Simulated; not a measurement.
Input

```yaml
crystal:
  lattice:
    - [0.0, 2.6397620551, 2.6397620551]
    - [2.6397620551, 0.0, 2.6397620551]
    - [2.6397620551, 2.6397620551, 0.0]
  atoms:
    - { symbol: Ni, position: [0.125, 0.125, 0.125], spin: -0.849 }
    - { symbol: Ni, position: [0.875, 0.875, 0.875], spin: -0.849 }
hamiltonian:
  xc: revpbe
  pseudopotentials:
    kind: paw
    paw:
      Ni: "pseudopotentials/Ni.paw"
basis:
  ecutwfc: 420
  fft_grid_basis: typed
kpoints:
  mp_grid: { grid: [12, 12, 12], shift: [0, 0, 0] }
magnetization:
  spin_polarized: true
scf:
  occupations: { method: fermi_dirac, width: 0.05 }
  lower_state_search: "off"
output:
  stress: true
```

and its output:

```
Engine: dft, x86_64-unknown-linux-gnu
Pseudopotentials: kind: paw
Pseudopotential: Ni, paw, valence charge 18, recommended cutoff 420 eV (normal) 
Functional definition: revPBE
  parameter kappa = 1.245
  parameter beta = 0.06672455060314922
  exchange = pbe_x(kappa = kappa, mu = beta*pi^2/3)
  correlation = pbe_c(beta = beta)
Crystal: 2 atoms, lattice volume = 36.790 Å³
Basis set: ecut = 420 eV, 725 PW (Γ)
Bands: 23, of which v1, the nominal top of the filled ones, is band 18 counted from 1 (17 counted from 0)
Symmetry: 48 space group operations
Space group: Fd-3m (ITA 227), of the structure as read, at distance tolerance 3.3e-5 Å
Magnetic group: BNS 227.128 (UNI 1630), of the structure as read, at distance tolerance 3.3e-5 Å
k-points: 72 of 1728
Non-local potential: Ni, projectors of the file, l = 0: 3, l = 1: 2, l = 2: 3, l = 3: 1
PAW form: soft (Blöchl's): semilocal exchange-correlation on the pseudo side does not see the compensation charge
PAW frozen core: Ni, regenerated for the run's functional, and the local potential with it (the file was generated under x = pbe(κ = 0.804, μ = 0.2195149727645171), c = pbe(β = 0.06672455060314922))
PAW one-centre angular grid: Ni, 590 points (default); XC on 64 Gauss nodes
Initial density: superposition of atomic densities (chi_scale 0.1, normalization cell)
Starting moments: Σ|m| = 1.698 μB on 2 of 2 sites
Initial wavefunctions: pseudopotential atomic-orbital guess
Functional: x = revpbe(κ = 1.245, μ = 0.2195149727645171), c = pbe(β = 0.06672455060314922)
SCF iter   1: F=—  HF=-11684.970976 eV  |F-HF|=—  |Δ(HF+E_count)|=         —  Δρ=8.30e-2 (↑8.30e-2 ↓6.41e-2)  dr2=5.58e0  dr2_m=4.55e-2  M=-1.262 μB ∫|m|=1.299 μB  β_m=0.30  ethr=3.10e-3  ⟨swp⟩=5.4  Hψ=12903  notcnv=0
spin=Collinear: Kerker preconditioning applied to the charge; magnetization (m = ρ↑ − ρ↓) channel mixes plain (no charge-response kernel on spin).
SCF iter   2: F=—  HF=-11684.375007 eV  |F-HF|=—  |Δ(HF+E_count)|=   5.96e-1  Δρ=1.80e-2 (↑1.80e-2 ↓1.46e-2)  dr2=2.63e-1  dr2_m=3.69e-2  M=-1.519 μB ∫|m|=1.594 μB  β_m=1.00  ethr=3.10e-3  ⟨swp⟩=2.4  Hψ=6600  notcnv=0  defer=15
SCF iter   3: F=—  HF=-11684.305132 eV  |F-HF|=—  |Δ(HF+E_count)|=   6.99e-2  Δρ=1.35e-2 (↑1.14e-2 ↓1.35e-2)  dr2=3.17e-1  dr2_m=1.50e-3  M=-1.487 μB ∫|m|=1.638 μB  β_m=1.00  ethr=7.30e-4  ⟨swp⟩=2.7  Hψ=6199  notcnv=0  defer=15
SCF iter   4: F=—  HF=-11684.194629 eV  |F-HF|=—  |Δ(HF+E_count)|=   1.11e-1  Δρ=1.78e-2 (↑1.78e-2 ↓5.03e-3)  dr2=9.73e-2  dr2_m=1.75e-2  M=-1.580 μB ∫|m|=1.764 μB  β_m=1.00  ethr=7.30e-4  ⟨swp⟩=3.0  Hψ=5881  notcnv=0  defer=15
SCF iter   5: F=—  HF=-11684.210370 eV  |F-HF|=—  |Δ(HF+E_count)|=   1.57e-2  Δρ=1.07e-2 (↑1.07e-2 ↓7.30e-3)  dr2=6.81e-2  dr2_m=1.11e-3  M=-1.597 μB ∫|m|=1.797 μB  β_m=1.00  ethr=2.70e-4  ⟨swp⟩=1.9  Hψ=4590  notcnv=0  defer=14
SCF iter   6: F=—  HF=-11684.216481 eV  |F-HF|=—  |Δ(HF+E_count)|=   6.11e-3  Δρ=4.14e-3 (↑4.14e-3 ↓3.48e-3)  dr2=9.97e-3  dr2_m=6.57e-5  M=-1.580 μB ∫|m|=1.791 μB  β_m=0.30  ethr=1.89e-4  ⟨swp⟩=2.8  Hψ=5641  notcnv=0  defer=14
Mixer restart at iter 6: flushing history
spin-set hold released at iteration 6 (site moments contracting): the magnetisation degrees of freedom join the quasi-Newton model from the next iteration; the mixer history was flushed
SCF iter   7: F=—  HF=-11684.227954 eV  |F-HF|=—  |Δ(HF+E_count)|=   1.15e-2  Δρ=2.37e-3 (↑1.41e-3 ↓2.37e-3)  dr2=2.54e-3  dr2_m=1.40e-4  M=-1.591 μB ∫|m|=1.807 μB  β_m=0.62  ethr=2.77e-5  ⟨swp⟩=2.6  Hψ=5307  notcnv=0  defer=14
SCF iter   8: F=—  HF=-11684.242215 eV  |F-HF|=—  |Δ(HF+E_count)|=   1.43e-2  Δρ=4.75e-3 (↑4.19e-3 ↓4.75e-3)  dr2=1.78e-2  dr2_m=4.30e-5  M=-1.591 μB ∫|m|=1.822 μB  β_m=0.53  ethr=7.07e-6  ⟨swp⟩=2.0  Hψ=6230  notcnv=0  defer=14
SCF iter   9: F=—  HF=-11684.239523 eV  |F-HF|=—  |Δ(HF+E_count)|=   2.69e-3  Δρ=1.91e-3 (↑1.91e-3 ↓9.71e-4)  dr2=2.08e-4  dr2_m=6.42e-4  M=-1.614 μB ∫|m|=1.851 μB  β_m=0.76  ethr=7.07e-6  ⟨swp⟩=2.0  Hψ=6813  notcnv=0  defer=11
SCF iter  10: F=—  HF=-11684.240063 eV  |F-HF|=—  |Δ(HF+E_count)|=   5.39e-4  Δρ=1.59e-3 (↑1.59e-3 ↓3.20e-4)  dr2=6.74e-4  dr2_m=1.52e-4  M=-1.620 μB ∫|m|=1.861 μB  β_m=0.88  ethr=5.79e-7  ⟨swp⟩=2.0  Hψ=6108  notcnv=0  defer=10
SCF iter  11: F=—  HF=-11684.240005 eV  |F-HF|=—  |Δ(HF+E_count)|=   5.79e-5  Δρ=4.52e-5 (↑4.52e-5 ↓3.31e-5)  dr2=5.50e-7  dr2_m=3.76e-7  M=-1.620 μB ∫|m|=1.864 μB  β_m=0.84  ethr=5.79e-7  ⟨swp⟩=2.5  Hψ=5449  notcnv=0  defer=10
SCF iter  12: F=—  HF=-11684.240002 eV  |F-HF|=—  |Δ(HF+E_count)|=   2.57e-6  Δρ=7.13e-5 (↑7.13e-5 ↓3.10e-5)  dr2=2.69e-6  dr2_m=1.78e-7  M=-1.619 μB ∫|m|=1.863 μB  β_m=0.92  ethr=1.53e-9  ⟨swp⟩=2.0  Hψ=6050  notcnv=0  defer=10
SCF iter  13: F=—  HF=-11684.240002 eV  |F-HF|=—  |Δ(HF+E_count)|=   2.38e-7  Δρ=7.55e-6 (↑7.17e-6 ↓7.55e-6)  dr2=1.30e-7  dr2_m=3.07e-10  M=-1.619 μB ∫|m|=1.863 μB  β_m=0.96  ethr=1.53e-9  ⟨swp⟩=2.0  Hψ=4753  notcnv=0  defer=10
SCF iter  14: F=-11684.240003 eV  HF=-11684.240003 eV  |F-HF|=7.59e-10  |Δ(HF+E_count)|=   1.15e-7  Δρ=3.17e-6 (↑3.17e-6 ↓1.01e-6)  dr2=2.50e-9  dr2_m=1.29e-9  M=-1.619 μB ∫|m|=1.863 μB  ethr=2.78e-10  ⟨swp⟩=3.9  Hψ=9508  notcnv=0
SCF 1 converged in 14 iterations: F = -11684.240003 eV  dr2 = 2.50e-9
SCF converged after 14 iterations
Magnetization: -1.6193 μB (17.1904 up, 18.8096 down)
Absolute magnetization: 1.8646 μB (∫|ρ↑−ρ↓|, with the PAW one-centre terms)
Spin contamination: 0.0294 ħ² per cell (⟨S²⟩ above its minimum at these occupations)
Per-site moments (μB) at R_I (Å): [(-0.8609078125377262, 0.943016662360912), (-0.860907812537726, 0.943016662360912)]
Free energy (F): -11684.240003 eV
Harris-Foulkes:  -11684.240003 eV  (|F-HF|=7.59e-10)
Internal energy: -11684.205737 eV  (E = F + TS)
E sigma→0 (E₀):  -11684.222870 eV
Entropy (-TS):   -0.034266 eV (-17.133 meV/atom)
Fermi energy:    9.069189 eV
--- Per-component energies (eV) ---
  E_band       = -889.105088
  E_kinetic    = 560.058477
  E_local      = -9195.519582  (includes V_loc(G=0)·N_el)
  E_nonlocal   = 1279.581774
  E_hartree    = 3870.850468
  E_xc         = -164.663511
  E_vxc        = -211.597451  (∫ρ·V_xc dr)
  E_paw        = -3274.168943  (= ΣΔE_a)
  E_vpaw       = -1063.324413  (= ΣTr[D̂ρ^β])
  E_aug_tail   = 0.001038  (compensation charges beyond the density's cutoff)
  E_ewald      = -4760.282494
  E_core_change = -0.062964  (= ΣΔE_core)
  E_smearing   = -0.034266  (= −TS)
  E_closure    = -0.000000  (closes the sum)
  Σ components = -11684.240003   (vs F -11684.240003, Δ=0.00e0)
--- Stress (GPa, compression-positive) ---
       -5.239686       0.000000      -0.000000
        0.000000      -5.239686      -0.000000
        0.000000      -0.000000      -5.239686
  P = ⅓ Tr σ = -5.2397 GPa (-52.397 kbar)
```

Timing: the revPBE equation of state behind this (2 atoms in its input) took 5.7 s (wall time) on 2 threads of Intel Xeon Platinum 8259CL (Skylake/Cascade Lake). The host was shared, so the time is rough. The program was a development build.
